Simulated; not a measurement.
Theory: DFT PBE, scalar-relativistic, plane waves, PAW, and for the lanthanide a 4f-in-core norm-conserving potential. Settings: cutoff 690 eV, Γ-centred meshes spaced at most about 0.3 Å⁻¹, and about 0.25 Å⁻¹ or finer for metals (2π included), Gaussian smearing. No spin polarisation.

All energies are static (0 K, no zero-point motion).

**Question.** Which of these relaxed structures of TbC4 is the lowest in energy?
1.

```cif
data_structure
_symmetry_space_group_name_H-M 'P6/mmm'
_symmetry_Int_Tables_number 191
_cell_length_a 2.6731
_cell_length_b 2.6731
_cell_length_c 8.2066
_cell_angle_alpha 90.000
_cell_angle_beta 90.000
_cell_angle_gamma 120.000
_cell_volume 50.79
loop_
_atom_site_label
_atom_site_type_symbol
_atom_site_symmetry_multiplicity
_atom_site_Wyckoff_symbol
_atom_site_fract_x
_atom_site_fract_y
_atom_site_fract_z
_atom_site_occupancy
Tb1 Tb 1 a 0.00000 0.00000 0.00000 1
C1 C 4 h 0.33333 0.66667 0.73277 1
```

2.

```cif
data_structure
_symmetry_space_group_name_H-M 'I4/mmm'
_symmetry_Int_Tables_number 139
_cell_length_a 6.9243
_cell_length_b 6.9243
_cell_length_c 2.6484
_cell_angle_alpha 90.000
_cell_angle_beta 90.000
_cell_angle_gamma 90.000
_cell_volume 126.98
loop_
_atom_site_label
_atom_site_type_symbol
_atom_site_symmetry_multiplicity
_atom_site_Wyckoff_symbol
_atom_site_fract_x
_atom_site_fract_y
_atom_site_fract_z
_atom_site_occupancy
Tb1 Tb 2 a 0.00000 0.00000 0.00000 1
C1 C 8 h 0.72754 0.72754 0.00000 1
```

**Answer.** 2. The other, cell 1, lies 167 meV/atom higher. Forms: cell 2 I4/mmm; cell 1 P6/mmm. Counting C atoms around Tb (those within 1.25 times the shortest such distance or 1.15 times the sum of covalent radii, 1.27 where that leaves under three): cell 2 has Tb 12; cell 1 has Tb 12. Cell 2 holds C–C chains (shortest 1.40 Å); cell 1 holds C–C nets (shortest 1.54 Å). Both come from invented guesses. Even the lowest of the cells shown lies +0.47 eV/atom against the elements.

In I4/mmm, P6/mmm an odd number of valence electrons (the lanthanide is held trivalent, its 4f shell in the core) allows no gap without spin; another valence of the lanthanide, a larger cell or a magnetic state could open one. Cells relaxed within their symmetry can be saddle points. Some structure types and database cells were kept out of the candidates from the start, so a known form may be missing.

The lanthanide is trivalent by construction, without f bands, f moments or other valences. The reference runs of the other elements, and any phases without the lanthanide, used 420 eV, which shifts energies against them by under 10 meV/atom. The lanthanide's reference is the lowest of its hcp, dhcp and fcc cells.
